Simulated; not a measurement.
# Structure search for GdSc2F3

Theory: DFT PBE, scalar-relativistic, plane waves, PAW. All cells share a 420 eV cutoff and Γ-centred k meshes spaced at most about 0.3 Å⁻¹ (about 0.25 or finer for metals, 2π included). Spin is collinear.

Energies over the elements count from the elements' standard structures at the same level (F₂ as a molecule), with no fitted energy shifts.

All energies are static (0 K, no zero-point motion). Only the structures computed here compete, so a lower one can exist. In such compounds of Gd a zero gap at this level may well be an artefact, since no Hubbard U is applied. Another magnetic order may lie lower.

Invented guesses were relaxed alike, and ends that match in structure, energy and magnetic state were merged. ΔE counts from the first row. Coordination counts F atoms around Gd and Sc (those within 1.25 times the shortest such distance or 1.15 times the sum of covalent radii; a plus sign parts nearer from farther groups; the shortest distance is added where it is long for a bond). The ends were matched against large subsets of the Crystallography Open Database and the Materials Project, so a missing match doesn't prove that a structure is unreported.

| # | reached from | type and space group | atoms | Å³/atom | coordination | ΔE (meV/atom) | gap on mesh (eV) | moments | in databases |
| --- | --- | --- | --- | --- | --- | --- | --- | --- | --- |
| 1 | random cell | P6/mmm (No. 191) | 6 | 22.2 | Gd 2, Sc 2 | 0 | 0.00 | parallel, 6.7 μB | no match |
| 2 | random cell | P6/mmm (No. 191) | 6 | 23.1 | Gd 2, Sc 2 | 268 | 0.00 | parallel, 6.5 μB, with smaller opposite ones on Sc | no match |
| 3 | CsCu3O2 type (P-3m1) | P-3m1 (No. 164) | 6 | 23.9 | Gd 12 from 3.9 Å, Sc 3 | 297 | 0.00 | parallel, 7.7 μB | no match |
| 4 | random cell | P6/mmm (No. 191) | 6 | 23.9 | Gd 2+12 from 5.0 Å, Sc 1 | 1215 | 0.00 | parallel, 7.4 μB | no match |

The lowest: Space group P6/mmm (No. 191), hexagonal, a = 6.037 Å, c = 4.216 Å. Sc has 2 F at 2.11 Å, 3 Sc at 3.49 Å and 3 Gd at 3.49 Å; Gd has 2 F at 2.11 Å and 6 Sc at 3.49 Å; around F on a site of symmetry -6m2 lie 2 Sc at 2.11 Å; around F on a site of symmetry 6/mmm lie 2 Gd at 2.11 Å. Its energy over the elements is −2.25 eV/atom. It lies below the elements, which doesn't yet make it stable against other compounds or structures. An observed structure of this formula, if there is one, may be missing.

```cif
data_structure
_symmetry_space_group_name_H-M 'P6/mmm'
_symmetry_Int_Tables_number 191
_cell_length_a 6.0375
_cell_length_b 6.0375
_cell_length_c 4.2161
_cell_angle_alpha 90.000
_cell_angle_beta 90.000
_cell_angle_gamma 120.000
_cell_volume 133.09
loop_
_atom_site_label
_atom_site_type_symbol
_atom_site_symmetry_multiplicity
_atom_site_Wyckoff_symbol
_atom_site_fract_x
_atom_site_fract_y
_atom_site_fract_z
_atom_site_occupancy
Sc1 Sc 2 d 0.33333 0.66667 0.50000 1
Gd1 Gd 1 b 0.00000 0.00000 0.50000 1
F1 F 2 c 0.33333 0.66667 0.00000 1
F2 F 1 a 0.00000 0.00000 0.00000 1
```

The second: Space group P6/mmm (No. 191), hexagonal, a = 6.181 Å, c = 4.193 Å. Sc is surrounded by 2 F at 2.10 Å; Gd has 2 F at 2.10 Å; around F on a site of symmetry -6m2 lie 2 Sc at 2.10 Å; F on a site of symmetry 6/mmm is surrounded by 2 Gd at 2.10 Å. Counting F atoms around Gd and Sc, the first and the second both have Gd 2, Sc 2. Cells relaxed within their symmetry can be saddle points. Some structure types and database cells were kept out of the candidates from the start, so a known form may be missing.
